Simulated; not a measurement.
## Th3Ga2, a known structure type with other elements, at an estimated volume

```yaml
crystal:
  lattice:
    - [7.80285, -0.09783, 0.07287]
    - [-0.09783, 7.92331, 0.02490]
    - [0.03848, 0.01315, 4.14685]
  atoms:
    - { symbol: Th, position: [0.00442, 0.00790, 0.00810] }
    - { symbol: Th, position: [0.50078, 0.49875, 0.99203] }
    - { symbol: Ga, position: [0.38274, 0.87976, 0.99735] }
    - { symbol: Ga, position: [0.12125, 0.38528, 0.00257] }
    - { symbol: Ga, position: [0.62065, 0.11570, 0.98125] }
    - { symbol: Ga, position: [0.89084, 0.61388, 0.98730] }
    - { symbol: Th, position: [0.18453, 0.66886, 0.50109] }
    - { symbol: Th, position: [0.31810, 0.17360, 0.50157] }
    - { symbol: Th, position: [0.83486, 0.33475, 0.49897] }
    - { symbol: Th, position: [0.67623, 0.82981, 0.50696] }
```

The numbers come from plane-wave PAW DFT: PBEsol, no spin polarisation, 420 eV, 3×3×4 (shifted by 0.5, 0, 0.5 steps) k points, fermi-dirac occupations (width 0.1 eV). Nothing was relaxed.

(1) Which atom feels the largest force, and which way?

(2) What does the stress say?

(3) Describe some of the short contacts.

(4) Is there a gap?

(5) Is it stable against the elements?

Origin: a known structure type with other elements, at an estimated volume, so it need not be a known compound. Caveats: many states at the Fermi level without spin polarisation, so a magnetic state may lie lower; the k mesh is coarse if the cell is a metal.

Answers

(1) The largest is on Th9: 0.84 eV/Å, components (-0.62, -0.55, -0.10). It makes 123° with the line to a nearest neighbour, Ga4 at 3.03 Å.

(2) The pressure is 1.3 GPa (compression positive), so with the atoms held at these fractions the cell would first expand; the forces are large, so a full relaxation may end otherwise. The principal stresses 0.3, 1.2, 2.6 GPa differ, so its shape would change too.

(3) Ga–Ga at 2.59 Å: least valence density 0.32 e/Å³ and ELF 0.47 there. Ga–Th at 3.03 Å: least valence density 0.24 e/Å³ and ELF 0.28 there. Th–Th at 3.43 Å: least valence density 0.18 e/Å³ and ELF 0.16 there. Both are smooth PAW fields, read partly inside the augmentation spheres.

(4) It is a metal, with about 14 states/eV a cell as the mean within 0.25 eV of the Fermi level, mostly Th d (62 %), Th f (16 %) and Ga p (15 %).

(5) -0.39 eV an atom against the elements' usual phases (free molecules for gases, crystals otherwise, with no correction for O₂ or N₂), so it is bound against them; other compounds may still compete. Relaxing would lower it.

Run time: the run behind this (10 atoms in its input) took 89 s of wall time on one thread (processor not recorded). The program was a development build.
